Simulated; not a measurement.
Theory: DFT PBE, scalar-relativistic, plane waves, PAW, and for the lanthanide a 4f-in-core norm-conserving potential. All cells share a 690 eV cutoff and Γ-centred k meshes spaced about 0.3 Å⁻¹ or finer (0.25 for metals, 2π included). No spin polarisation.

All energies are static (0 K, no zero-point motion).

Two relaxed structures of TmGa3Hg3As2N4:

A.

```cif
data_structure
_symmetry_space_group_name_H-M 'Pmm2'
_symmetry_Int_Tables_number 25
_cell_length_a 3.2654
_cell_length_b 3.2978
_cell_length_c 22.7543
_cell_angle_alpha 90.000
_cell_angle_beta 90.000
_cell_angle_gamma 90.000
_cell_volume 245.04
loop_
_atom_site_label
_atom_site_type_symbol
_atom_site_symmetry_multiplicity
_atom_site_Wyckoff_symbol
_atom_site_fract_x
_atom_site_fract_y
_atom_site_fract_z
_atom_site_occupancy
Tm1 Tm 1 b 0.00000 0.50000 0.36474 1
Ga1 Ga 1 c 0.50000 0.00000 0.47703 1
Ga2 Ga 1 c 0.50000 0.00000 0.25325 1
Ga3 Ga 1 b 0.00000 0.50000 0.15413 1
Hg1 Hg 1 b 0.00000 0.50000 0.59210 1
Hg2 Hg 1 c 0.50000 0.00000 0.92466 1
Hg3 Hg 1 b 0.00000 0.50000 0.80617 1
As1 As 1 a 0.00000 0.00000 0.06956 1
As2 As 1 d 0.50000 0.50000 0.68979 1
N1 N 1 a 0.00000 0.00000 0.52340 1
N2 N 1 d 0.50000 0.50000 0.42603 1
N3 N 1 d 0.50000 0.50000 0.20275 1
N4 N 1 a 0.00000 0.00000 0.30140 1
```

B.

```cif
data_structure
_symmetry_space_group_name_H-M 'P1'
_symmetry_Int_Tables_number 1
_cell_length_a 3.3631
_cell_length_b 8.2410
_cell_length_c 9.9822
_cell_angle_alpha 105.610
_cell_angle_beta 91.802
_cell_angle_gamma 90.184
_cell_volume 266.30
loop_
_atom_site_label
_atom_site_type_symbol
_atom_site_symmetry_multiplicity
_atom_site_Wyckoff_symbol
_atom_site_fract_x
_atom_site_fract_y
_atom_site_fract_z
_atom_site_occupancy
Tm1 Tm 1 a 0.29569 0.82459 0.68871 1
Ga1 Ga 1 a 0.28265 0.21088 0.55780 1
Ga2 Ga 1 a 0.77338 0.85541 0.45033 1
Ga3 Ga 1 a 0.77789 0.45782 0.49454 1
Hg1 Hg 1 a 0.61098 0.75306 0.19135 1
Hg2 Hg 1 a 0.27787 0.25455 0.19021 1
Hg3 Hg 1 a 0.80920 0.40538 0.86599 1
As1 As 1 a 0.29669 0.15454 0.92941 1
As2 As 1 a 0.32387 0.68842 0.93740 1
N1 N 1 a 0.79019 0.31802 0.62838 1
N2 N 1 a 0.78462 0.69664 0.57457 1
N3 N 1 a 0.27821 0.97297 0.52953 1
N4 N 1 a 0.26913 0.35128 0.40607 1
```

Problem. Which would you expect to be lower, and how large is the difference?

Solution. B is lower, by 8 meV/atom. A has space group Pmm2 (No. 25), 18.8 Å³/atom and no gap on its mesh; B has space group P1 (No. 1), 20.5 Å³/atom and no gap. Counting As or N atoms around Ga, Hg and Tm (for each partner element, those within 1.25 times its shortest distance or 1.15 times the sum of covalent radii, where it is the nearest in units of that sum or under 1.3; the shortest distance is added where it is long for a bond; a slash parts the counts of unlike sites), A has Tm 4, Ga 4, Hg 2 from 3.1 Å/2 from 3.7 Å/4 and B has Tm 5, Ga 3/4, Hg 1/2/5. In A, Tm is surrounded by 4 N at 2.15–2.19 Å; around Ga on its first site lie 4 N at 1.94–2.02 Å; around Hg on its first site lie 2 N at 2.27 Å and 2 As at 2.76 Å; As on its first site is surrounded by 2 Ga at 2.53 Å, 4 As at 3.27–3.30 Å and 2 Hg at 3.68 Å; around N on its first site lie 2 Ga at 1.94 Å and 2 Hg at 2.27 Å; 8 more sites not described. In B, around Tm lie 3 N at 2.14–2.25 Å, 2 Ga at 2.98 Å and 2 As at 2.99–3.11 Å; Ga on its first site is surrounded by 3 N at 1.90–1.94 Å and 1 N at 2.14 Å; Hg on its first site is surrounded by 1 Ga at 2.54 Å and 1 As at 2.60 Å; As on its first site is surrounded by 1 Hg at 2.51 Å, 2 Hg at 2.83–2.90 Å and 1 Tm at 3.11 Å; around N on its first site lie 3 Ga at 1.94–1.98 Å and 1 Hg at 2.28 Å; 8 more sites not described. Both come from trial cells of a structure search.

For metals, differences of a few meV/atom aren't resolved. No dispersion correction is applied, so the spacing and binding between layers, chains or molecules are poorly described (Pmm2), and this can change margins and order among such cells. Spin–orbit coupling, which can matter for Hg, is left out. With atoms moved at random, B came back. A had no clear such test and can be a saddle point.

The lanthanide is trivalent by construction, without f bands, f moments or other valences.

Of two of the runs behind this (PBE cell relaxation; inputs of 13 atoms), the shorter took 22 min of wall time and the longer 35 min, on one thread of Intel Xeon 6975P-C (Granite Rapids). Launch command: `dft run input.yaml --threads 1 --pin off --max-ram 2816MiB --backend cpu --events-out ev --progress --plain --runs-dir out`. The hosts were shared with other jobs. The program was a development build.
